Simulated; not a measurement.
An input and the part of its output that reports the observables at the nuclei.

The cell is a structure deposited in the COD, relaxed with PBE at fixed cell and then changed (volume scaled by 1.04, ions relaxed).

```yaml
crystal:
  lattice:
    - [5.187376118, 0.0, 0.0]
    - [-2.593688059, 4.4923994972, 0.0]
    - [0.0, 0.0, 4.1742167437]
  atoms:
    - { symbol: Co, position: [0.8377314529, 0.6754629059, 0.25], spin: 2.0 }
    - { symbol: Co, position: [0.1622685471, 0.8377314529, 0.75], spin: 2.0 }
    - { symbol: Co, position: [0.3245370941, 0.1622685471, 0.25], spin: 2.0 }
    - { symbol: Co, position: [0.1622685471, 0.3245370941, 0.75], spin: 2.0 }
    - { symbol: Co, position: [0.8377314529, 0.1622685471, 0.25], spin: 2.0 }
    - { symbol: Co, position: [0.6754629059, 0.8377314529, 0.75], spin: 2.0 }
    - { symbol: W, position: [0.3333333333, 0.6666666667, 0.25] }
    - { symbol: W, position: [0.6666666667, 0.3333333333, 0.75] }
magnetization:
  spin_polarized: true
kpoints:
  mp_grid: { grid: [11, 11, 11] }
scf:
  occupations: { method: fermi_dirac, width: 0.05 }
hamiltonian:
  xc: pbe
  pseudopotentials: { kind: paw }
output:
  forces: true
  stress: true
  populations: true
  efg: { quadrupole_moments_barn: { Co: 0.42 }, contact_densities: true }
relax:
  f_tol: 0.02
  max_steps: 60
```

```sh
dft run input.yaml --threads 1 --pin off --max-ram 3072MiB --backend cpu --events-out ev --progress --plain --runs-dir out
```

The run relaxes the ions first, and the block belongs to the relaxed positions.

Of the output, the block on the nuclei alone is shown; the set-up, the SCF iterations, energies, forces and stress are cut. One atom of each set with nearly equal values is shown.

```
--- PAW observables at the nuclei: V_zz in 10²¹ V/m², potentials from the cell's mean, atoms counted from 1 ---
  atom   1  Co V_zz =    -1.291620   η = 0.0918   by run symmetry: allowed   C_q = -13.1171 MHz
            electrostatic potential = -3395.990552 V   contact ρ = 114696.529985 e/Å³   contact ρ_s (e/Å³): all electrons -0.746100, valence +0.357765
  atom   7  W  V_zz =    -3.632200   η = 0.0000   by run symmetry: allowed
            electrostatic potential = -14814.056491 V   contact ρ = 8822133.506480 e/Å³   contact ρ_s (e/Å³): all electrons -2.385675, valence -2.321048
```

The relaxation (2 steps) took 2.4 min of wall time (2.5 min of CPU time) and 1.5 GiB at its peak, on 1 thread of Intel Xeon 6975P-C (Granite Rapids) (x86_64; 16 cores open to the job, memory cap 3.0 GiB, no GPU), a shared host with a load of 0.5 a core.

The run finds no gap above 0.1 eV (a metal, or nearly one), so the gradients can move by 10 % or more with the k-mesh. Without spin–orbit coupling the gradients at and beside W can be off by some per cent, at some sites by more. With these PAW files V_zz is typically within 2 to 3 % of all-electron values, but misses above 10 % occur on Co. At this changed cell the PBE pressure is -12 GPa. The run lost most of its start moments on Co; a state with other moments may lie lower. The magnetic order is the one that the run reached from its start moments, not necessarily the measured one (the real compound may not order at all).
